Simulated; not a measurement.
What a trial cell of Al3Te2 relaxes into

Theory: DFT PBE, scalar-relativistic, plane waves, PAW.

The start puts Al3Te2 on the anti-tetradymite structure type (R-3m, No. 166), with Te in place of Bi, Al in place of Te, at a guessed volume.

The final relaxation ran on this input, with the default PAW datasets:

```yaml
crystal:
  lattice:
    - [2.0504288238, 1.1838156333, 8.4564705055]
    - [-2.0504288238, 1.1838156333, 8.4564705055]
    - [0.0, -2.3676312667, 8.4564705055]
  atoms:
    - { symbol: Al, position: [0.0, 0.0, 0.0] }
    - { symbol: Al, position: [0.1966744548, 0.1966744548, 0.1966744548] }
    - { symbol: Al, position: [0.8033255452, 0.8033255452, 0.8033255452] }
    - { symbol: Te, position: [0.4019884857, 0.4019884857, 0.4019884857] }
    - { symbol: Te, position: [0.5980115143, 0.5980115143, 0.5980115143] }
basis:
  ecutwfc: 420
kpoints:
  mp_grid: { grid: [12, 12, 12] }
hamiltonian:
  xc: pbe
scf:
  occupations: { method: gaussian, width: 0.1 }
output:
  forces: true
  stress: true
  eigenvalues: true
relax:
  adjacent_minimum: "off"
  f_tol: 0.01
  max_steps: 80
  cell: { stress_tol: 0.05 }
```

Launched as:

```bash
dft run input.yaml --threads 1 --pin off --max-ram 2560MiB --backend cpu --events-out ev --progress --plain --runs-dir out
```

The run took 3.4 min on 1 thread of Intel(R) Xeon(R) Platinum 8259CL CPU @ 2.50GHz (Skylake/Cascade Lake), on a shared host, peak memory 0.77 GiB.

The program printed at the end:

```
SCF converged after 5 iterations
Free energy (F): -15572.770611 eV
Harris-Foulkes:  -15572.770611 eV  (|F-HF|=1.09e-11)
Internal energy: -15572.762250 eV  (E = F + TS)
E sigma→0 (E₀):  -15572.766430 eV
Entropy (-TS):   -0.008361 eV (-1.672 meV/atom)
Fermi energy:    8.240366 eV
--- Per-component energies (eV) ---
  E_band       = -515.915412
  E_kinetic    = 423.186928
  E_local      = -3116.772735  (includes V_loc(G=0)·N_el)
  E_nonlocal   = -587.574280
  E_hartree    = 1914.435977
  E_xc         = -365.002461
  E_vxc        = -291.589586  (∫ρ·V_xc dr)
  E_paw        = -10727.109204  (= ΣΔE_a)
  E_vpaw       = -772.037231  (= ΣTr[D̂ρ^β])
  E_aug_tail   = -0.000360  (compensation charges beyond the density's cutoff)
  E_ewald      = -3113.926114
  E_smearing   = -0.008361  (= −TS)
  E_closure    = 0.000000  (closes the sum)
  Σ components = -15572.770611   (vs F -15572.770611, Δ=0.00e0)
--- Forces (eV/Å), atoms counted from 1 ---
  atom   1  Al     0.00000000     0.00000000     0.00000000
  atom   2  Al     0.00000000     0.00000000     0.00160111
  atom   3  Al     0.00000000     0.00000000    -0.00160111
  atom   4  Te     0.00000000     0.00000000     0.00148631
  atom   5  Te     0.00000000     0.00000000    -0.00148631
  max |Σ_I F_I| component: 2.02e-18 eV/Å
--- Stress (GPa, compression-positive) ---
        0.004443       0.000000       0.000000
        0.000000       0.004443       0.000000
        0.000000       0.000000       0.005826
  P = ⅓ Tr σ = 0.0049 GPa (0.049 kbar)
--- Relaxed structure (4 steps of the walk, 4 accepted, 1 SCFs on fresh bases) ---
  F+E_penalty+E_count = -15572.77061078 eV   max|allowed force component| = 1.601e-3 eV/Å   (the final SCF, on the basis selected at the relaxed cell)
  cell:  # Å, volume = 122.5894 Å³
    - [2.029010, 1.171450, 8.595949]
    - [-2.029010, 1.171450, 8.595949]
    - [0.0, -2.342899, 8.595949]
  atoms:
    - { symbol: Al, position: [0.000000, 0.000000, 0.000000] }
    - { symbol: Al, position: [0.197294, 0.197294, 0.197294] }
    - { symbol: Al, position: [0.802706, 0.802706, 0.802706] }
    - { symbol: Te, position: [0.401738, 0.401738, 0.401738] }
    - { symbol: Te, position: [0.598262, 0.598262, 0.598262] }
```

Absolute energies hang on the potentials; compare differences alone.

The result has space group R-3m (No. 166). Al on Wyckoff site a (1 atom of the primitive cell) has 6 Te at 2.93 Å; Al on Wyckoff site c (2 atoms of the primitive cell) is coordinated by 3 Al at 2.83 Å and 3 Te at 2.92 Å; Te has 6 Al at 2.92–2.93 Å.

Against the elements it lies at -0.07 eV/atom. The zero of energy is the elements' standard structures at the same level; no fitted shifts are applied.

The k mesh leaves about 4 meV/atom of noise in metals. Spin–orbit coupling is left out.

Symmetry constrained the relaxation, so the result can be a saddle point.